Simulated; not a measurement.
A LiCaAlZnSi cell: elements on a bcc lattice, relaxed.

```
CELL_PARAMETERS angstrom
-6.55813 5.11436 -2.50224
-5.88537 -2.00900 4.49687
2.22687 3.94460 4.15553
ATOMIC_POSITIONS crystal
Li 0.75746 0.68861 0.25862
Li 0.96285 0.94554 0.24785
Li 0.87239 0.33143 0.97742
Li 0.47188 0.86283 0.91405
Al 0.63081 0.12764 0.10474
Al 0.44194 0.37520 0.36269
Al 0.04124 0.11943 0.60636
Al 0.61190 0.58666 0.62209
Si 0.15969 0.01971 0.98725
Si 0.03608 0.58507 0.12453
Si 0.76409 0.30010 0.39588
Si 0.26085 0.70848 0.10522
Ca 0.41460 0.96876 0.39543
Ca 0.20771 0.69446 0.59644
Ca 0.28086 0.31714 0.86896
Ca 0.84097 0.85518 0.79202
Zn 0.55053 0.51232 0.02438
Zn 0.14433 0.28802 0.30611
Zn 0.94653 0.48129 0.58776
Zn 0.61642 0.23660 0.71161
```

Theory: DFT PBE, scalar-relativistic, plane waves, PAW.

Plane waves to 420 eV, a k mesh through Γ of 5×4×5 on the computed 20-atom cell and Gaussian smearing (0.10 eV); no spin polarisation.

Question: Describe its local order.

Answer: Counting as bonded all pairs within 1.2 times the summed covalent radii:

| atom → neighbour | mean count | mean length (Å) | spread (Å) |
| --- | --- | --- | --- |
| Al → Al | 1.00 | 2.76 | 0.05 |
| Al → Ca | 3.25 | 3.25 | 0.10 |
| Al → Li | 1.25 | 2.83 | 0.10 |
| Al → Si | 1.25 | 2.63 | 0.07 |
| Al → Zn | 2.50 | 2.73 | 0.10 |
| Ca → Al | 3.25 | 3.25 | 0.10 |
| Ca → Ca | 3.00 | 3.73 | 0.36 |
| Ca → Li | 2.75 | 3.34 | 0.18 |
| Ca → Si | 2.75 | 3.16 | 0.15 |
| Ca → Zn | 2.50 | 3.17 | 0.18 |
| Li → Al | 1.25 | 2.83 | 0.10 |
| Li → Ca | 2.75 | 3.34 | 0.18 |
| Li → Li | 0.50 | 2.98 | 0.00 |
| Li → Si | 1.75 | 2.73 | 0.10 |
| Li → Zn | 1.75 | 2.82 | 0.07 |
| Si → Al | 1.25 | 2.63 | 0.07 |
| Si → Ca | 2.75 | 3.16 | 0.15 |
| Si → Li | 1.75 | 2.73 | 0.10 |
| Si → Si | 1.00 | 2.42 | 0.03 |
| Si → Zn | 1.25 | 2.60 | 0.09 |
| Zn → Al | 2.50 | 2.73 | 0.10 |
| Zn → Ca | 2.50 | 3.17 | 0.18 |
| Zn → Li | 1.75 | 2.82 | 0.07 |
| Zn → Si | 1.25 | 2.60 | 0.09 |
| Zn → Zn | 1.00 | 2.72 | 0.05 |

Angles between all pairs of such bonds at an atom (mean ± spread): 98 ± 33° at Al, 95 ± 35° at Ca, 98 ± 33° at Li, 99 ± 32° at Si, 99 ± 32° at Zn.

Question: Does it have a gap?

Answer: It has no gap on the mesh. Levels at Γ next to the Fermi level (eV from it): -1.10, -0.98, -0.94, -0.74, -0.60, -0.26, 0.09, 0.58, 0.67, 1.09, 1.27, 1.39. It lies 0.16 eV/atom below the elements' standard states (static lattices, no corrections for gases).

The final mesh leaves forces up to 0.30 eV/Å and stresses up to 0.3 GPa: the relaxation ran on a coarser mesh, so the cell's shape, its bonds and its energy belong partly to that mesh.

The relaxation stopped before its thresholds.

Cost: 2 runs of about 19 core-minutes in all (earlier runs that led there not counted), on Arm Neoverse V2 (shared hosts).